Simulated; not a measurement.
The system is TiP.

```
Ti P
1.0
     0.00000    2.77530    2.77530
     2.77530    0.00000    2.77530
     2.77530    2.77530    0.00000
Ti P
1 1
Direct
  0.50000 0.50000 0.50000
  0.25000 0.25000 0.25000
```

The cell was built by a generator and needn't be a form met in nature.

| Quantity | Value |
| --- | --- |
| Program | unnamed code |
| Task | relaxation of cell and atoms |
| Functional | HSEsol |
| Potentials or basis | built-in PAW |
| Cutoff | 420 eV (not typed: the program's choice for these potentials) |
| k mesh | 4 × 4 × 4 |
| Occupations | fermi-dirac, width 0.05 eV |
| Spin | no spin polarisation |

At the start: volume 21.38 Å³/atom.

**Question.** How do energy, volume and symmetry change on relaxing?

**Answer.** It ends after 4 steps and the volume is 20.56 Å³/atom (-3.8 %); space group F-43m (No. 216, to 0.05 Å).

Step by step:
```
step  energy change (eV)  largest force (eV/Å)  volume (Å³)
   1              0.0000                0.0000        42.75
   2             -0.0193                0.0000        41.23
   3             -0.0194                0.0000        41.11
   4             -0.0192                0.0000        41.11
```

Final structure:
```yaml
crystal:
  lattice:
    - [0.00000, 2.73940, 2.73940]
    - [2.73940, 0.00000, 2.73940]
    - [2.73940, 2.73940, 0.00000]
  atoms:
    - { symbol: Ti, position: [0.50000, 0.50000, 0.50000] }
    - { symbol: P, position: [0.25000, 0.25000, 0.25000] }
```

Caveat: the k mesh is coarse (spacing up to 0.49 Å⁻¹), so the values aren't converged, least of all with exact exchange; the plane-wave basis is chosen anew once the cell has moved, so the energies of steps on either side of that aren't comparable; the PAW data sets come from PBE, with cores solved anew for the run's functional, which leaves a small shift of forces and pressure.

A run of the HSEsol cell relaxation behind this (2 atoms in its input) took 24 s on 2 threads of Arm Neoverse V1, with a peak memory of 0.63 GiB. The command was `dft run input.yaml --threads 2 --pin off --max-ram 5632MiB --backend cpu --events-out ev --progress --plain --runs-dir out`. The host was shared, and the program was a development build.
